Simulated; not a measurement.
Calculated ¹⁷O nuclear quadrupole resonance for Mg3Si2H4O9

Cell: an entry of the Crystallography Open Database (COD) (listed for 753 K), its atoms then relaxed with PBE in this cell.

```cif
data_Mg3Si2H4O9
_symmetry_space_group_name_H-M 'P31m'
_symmetry_Int_Tables_number 157
_cell_length_a 5.3320
_cell_length_b 5.3320
_cell_length_c 7.3320
_cell_angle_alpha 90.000
_cell_angle_beta 90.000
_cell_angle_gamma 120.000
loop_
_atom_site_label
_atom_site_type_symbol
_atom_site_symmetry_multiplicity
_atom_site_Wyckoff_symbol
_atom_site_fract_x
_atom_site_fract_y
_atom_site_fract_z
Mg Mg 3 c 0.3312 0.0000 0.4608
Si Si 2 b 0.3333 0.6667 0.0781
H6 H 3 c 0.6494 0.0000 0.7258
H9 H 1 a 0.0000 0.0000 0.1763
O10 O 2 b 0.3333 0.6667 0.2970
O12 O 3 c 0.5132 0.0000 0.9934
O15 O 3 c 0.6646 0.0000 0.5942
O18 O 1 a 0.0000 0.0000 0.3079
```

One atom of each set is listed.

Level of theory: DFT, r2SCAN, plane waves and PAW, scalar-relativistic, 500 eV cutoff, Γ-centred 5×5×3 k-points, Fermi–Dirac smearing 0.02 eV.

¹⁷O: I = 5/2, Q = -25.58 mb (year-2017 value). Static lattice, zero field.

**Question.** At which frequencies do the ¹⁷O NQR lines lie?

**Answer.** For I = 5/2 and η = 0 the lines are 3|C_Q|/20 and twice that; η pulls their ratio below 2.

```
site  atoms  V_zz (10²¹ V/m²)  C_Q (MHz)     η  line frequencies (MHz)
 O10      2              5.23      -3.23  0.00            0.485, 0.970
 O12      3              9.19      -5.68  0.28             0.924, 1.68
 O15      3             13.13      -8.12  0.00              1.22, 2.44
 O18      1             14.42      -8.92  0.00              1.34, 2.68
```

An axis of threefold or higher order runs through O10 and O18, so V_zz lies along it and η is zero. At O12 V_zz runs parallel to the line that joins its two neighbours (within 1°). At O15 V_zz points along its shortest bond, to H (within 1°).

The largest force is 0.4 eV/Å, so the atoms aren't at the calculated equilibrium and relaxing them would move these values. The entry's hydrogen positions were far off; the other atoms hardly move on relaxation.

Cost: the run behind this (18 atoms in its input) took 43 s of wall time on one thread of Intel Xeon Platinum 8375C (Ice Lake). Launch command: `dft run input.yaml --threads 1 --pin off --max-ram 2560MiB --backend cpu --events-out ev --progress --plain --runs-dir out`. The host was shared, so the time is rough. The program was a development build.
